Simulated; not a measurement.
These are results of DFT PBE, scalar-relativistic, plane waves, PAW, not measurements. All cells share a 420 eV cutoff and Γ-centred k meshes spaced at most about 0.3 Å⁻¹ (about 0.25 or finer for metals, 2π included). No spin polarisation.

Each guess is relaxed in cell and atoms at zero pressure, on a coarse mesh first where it starts far from rest and then on a converged one. The steps can't lower the symmetry of the start, but it can rise. Energies are static (0 K, no zero-point motion).

Two unrelaxed guesses for Sr3Bi:

A.

Space group R32:H (No. 155). a = 7.476 Å, b = 7.476 Å, c = 9.259 Å, α = 90.00°, β = 90.00°, γ = 120.00°
```json
{"atom": "Sr", "site": "9e", "symmetry": ".2", "x": "0.3333", "y": "0.4417", "z": "0.1667"}
{"atom": "Bi", "site": "3a", "symmetry": "32", "x": "0.0000", "y": "0.0000", "z": "0.0000"}
```

B.

Space group Pmmm (No. 47). a = 3.194 Å, b = 3.298 Å, c = 11.851 Å, α = 90.00°, β = 90.00°, γ = 90.00°
```
atom  site  symmetry       x       y       z
  Sr    2r       mm2  0.0000  0.5000  0.2560
  Sr    1c       mmm  0.0000  0.0000  0.5000
  Bi    1a       mmm  0.0000  0.0000  0.0000
```

Question: Which guess leads to the lower structure, and by how much?

Answer: A ends lower, by 234 meV/atom. A: R32 at 37.3 Å³/atom → R32 at 54.1 Å³/atom; B: Pmmm at 31.2 Å³/atom → Pmmm at 53.1 Å³/atom. Counting all near atoms (those within 1.25 times the shortest distance at each site; a plus sign parts nearer from farther groups; a slash parts the counts of unlike sites), the end of A has Sr 2+2, Bi 6 and the end of B has Sr 2+2/8, Bi 4+2. End of A. Conventional cell: a = 7.746 Å, c = 12.488 Å. Around Sr lie 2 Bi at 3.36 Å and 4 Sr at 4.17–4.29 Å; around Bi lie 6 Sr at 3.36 Å. End of B. Conventional cell: a = 3.920 Å, b = 4.581 Å, c = 11.835 Å. Sr on a site of symmetry mm2 has 2 Bi at 3.27 Å, 2 Sr at 3.92 Å and 2 Sr at 4.25 Å; Sr on a site of symmetry mmm has 2 Sr at 3.92 Å, 4 Sr at 4.25 Å and 2 Sr at 4.58 Å; around Bi lie 4 Sr at 3.27 Å.

Ends held by symmetry can be saddle points. Neither end is the lowest form computed: that has the Cu3Au (L1_2) type, space group Pm-3m (No. 221) and lies 126 meV/atom below the better end. Spin–orbit coupling, which can matter for Bi, is left out. Some structure types and database cells were kept out of the candidates from the start, so a known form may be missing.
